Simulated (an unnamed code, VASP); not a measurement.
# One calculation of GaP, two programs

File INCAR:

```
SYSTEM = GaP
PREC = Accurate
ENCUT = 600
EDIFF = 1E-6
ISMEAR = -1
SIGMA = 0.05
LREAL = .FALSE.
LASPH = .TRUE.
NELM = 80
ALGO = Normal
ISIF = 3
LWAVE = .FALSE.
LCHARG = .FALSE.
GGA = PE
IBRION = 2
NSW = 60
EDIFFG = -0.005
```

The input KPOINTS:

```
Automatic mesh
0
G
  15 15 15
  0 0 0
```

The input POSCAR:

```
GaP
1.0
    0.0000000000      2.3472160896      2.3472160896
    2.3472160896      0.0000000000      2.3472160896
    2.3472160896      2.3472160896      0.0000000000
Ga P
1 1
Direct
    0.0000000000      0.0000000000      0.0000000000
    0.5000000000      0.5000000000      0.5000000000
```

Input for the unnamed code:

```yaml
crystal:
  lattice:
    - [0.0, 2.3472160896, 2.3472160896]
    - [2.3472160896, 0.0, 2.3472160896]
    - [2.3472160896, 2.3472160896, 0.0]
  atoms:
    - { symbol: Ga, position: [0.0, 0.0, 0.0] }
    - { symbol: P, position: [0.5, 0.5, 0.5] }
kpoints:
  mp_grid: { grid: [15, 15, 15] }
scf:
  occupations: { method: fermi_dirac, width: 0.05 }
hamiltonian:
  xc: pbe
  pseudopotentials: { kind: paw }
output:
  forces: true
  stress: true
relax:
  f_tol: 0.005
  max_steps: 40
  cell: {}
```

Alike in both runs: task relaxation of cell and atoms; functional PBE; k mesh 15 × 15 × 15; occupations fermi-dirac, width 0.05 eV; no spin polarisation.

```csv
,VASP,unnamed code
version,VASP 6.6.1,unnamed code
potentials or method,"VASP PAW PBE potentials, release 64 (Ga_d, P)","PAW with the unnamed code's default frozen-core files, scalar-relativistic"
plane-wave cutoff (eV),600,420
valence electrons in the cell,18,18
```

The unnamed code gave:

```
relaxed volume (Å³/atom)                                     : 17.17
relaxed cell length with the largest relative difference (Å) : 3.648
energy change over the relaxation (meV/atom)                 : -482
```

What did VASP give for the same quantities?

Relaxed volume (Å³/atom): 17.18; relaxed cell length with the largest relative difference (Å): 3.649; energy change over the relaxation (meV/atom): -484.

Caveats: the volume moved by over 15 % (VASP).

Run times:

|  | unnamed code | VASP |
| --- | --- | --- |
| wall time | 16 s | not given |
| run on | 1 thread | 1 core |
| processor | Intel Xeon Platinum 8488C (Sapphire Rapids) | Intel Xeon Platinum 8375C (Ice Lake) |
| launch command | `dft run input.yaml --threads 1 --pin off --max-ram 3584MiB --backend cpu --events-out ev --progress --plain --runs-dir out` | `mpirun -np 1 vasp_std > vasp.out` |

Each time is that of a single run on a host shared with other jobs, which can slow it. The unnamed code's time covers its whole relaxation, of 9 steps. The unnamed code was a development build.
